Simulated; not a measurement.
Antifluorite Ca2Si, relaxed with r2SCAN, was run in a PAW code under altered settings. All numbers are computed, without spin polarisation but where a row says otherwise.

```xyz
3
Lattice="0.0000 3.5797 3.5797 3.5797 0.0000 3.5797 3.5797 3.5797 0.0000" Properties=species:S:1:pos:R:3 pbc="T T T"
Si    0.0000    0.0000    0.0000
Ca    1.7899    1.7899    1.7899
Ca    5.3696    5.3696    5.3696
```

The base run's other keys:
```yaml
kpoints:
  mp_grid: { grid: [4, 4, 4] }
hamiltonian:
  xc: hse06
scf:
  occupations: { method: fixed }
  n_extra_bands: 4
```

It takes 15 iterations with 1807 plane waves at 420 eV and 8 k points, and leaves a mean stress of +0.19 GPa. The gap over this mesh is 1.030 eV. It ran on 4 threads of Arm Neoverse V1, on a shared host.

Outcomes, with energy and stress as changes against the base:
```tsv
setting	outcome	ΔF (meV/atom)	Δ mean stress (GPa)	gap on the mesh (eV)	iterations	wall time
PBE hybrid, exx coeff 0.4, unscreened	converged	–	-0.1	2.349	19	8.1 s
PBE hybrid, exx coeff 1.0, omega 0.3 1/Å	converged	–	+0.3	1.936	24	9.5 s
PBE hybrid, exx coeff 0.1, omega 0.5 1/Å	converged	–	0.0	0.623	11	6.8 s
scf.exx.ecutfock_ratio: 4	converged	0.0	0.0	1.030	15	7.8 s
hamiltonian.pseudopotentials: nc (cutoff then 925 eV)	converged	–	0.0	1.034	16	27 s
```
A dash marks a value that wasn't obtained or can't be compared. Stress is positive in compression. The base took 7.1 s.

- PBE hybrid, exx coeff 0.4, unscreened. That is 40 % exact exchange, at all ranges, against HSE06's 25 % screened at 0.208 1/Å. The mean stress moves by -0.1 GPa and the gap on the mesh by +1.319 eV (to 2.349). Totals of different functionals aren't comparable.
- PBE hybrid, exx coeff 1.0, omega 0.3 1/Å. That is 100 % exact exchange, screened with ω = 0.3 1/Å, against HSE06's 25 % screened at 0.208 1/Å. The mean stress moves by +0.3 GPa and the gap on the mesh by +0.906 eV (to 1.936). Totals of different functionals aren't comparable.
- PBE hybrid, exx coeff 0.1, omega 0.5 1/Å. That is 10 % exact exchange, screened with ω = 0.5 1/Å, against HSE06's 25 % screened at 0.208 1/Å. The mean stress moves by 0.0 GPa and the gap on the mesh by -0.407 eV (to 0.623). Totals of different functionals aren't comparable.

Within 1 meV an atom, 0.1 GPa and 0.005 eV of the base stay: scf.exx.ecutfock_ratio: 4.

The stress of a hybrid is loosely converged in these runs.

The meshes of the hybrids are coarse, so their gaps aren't converged to the digits shown.
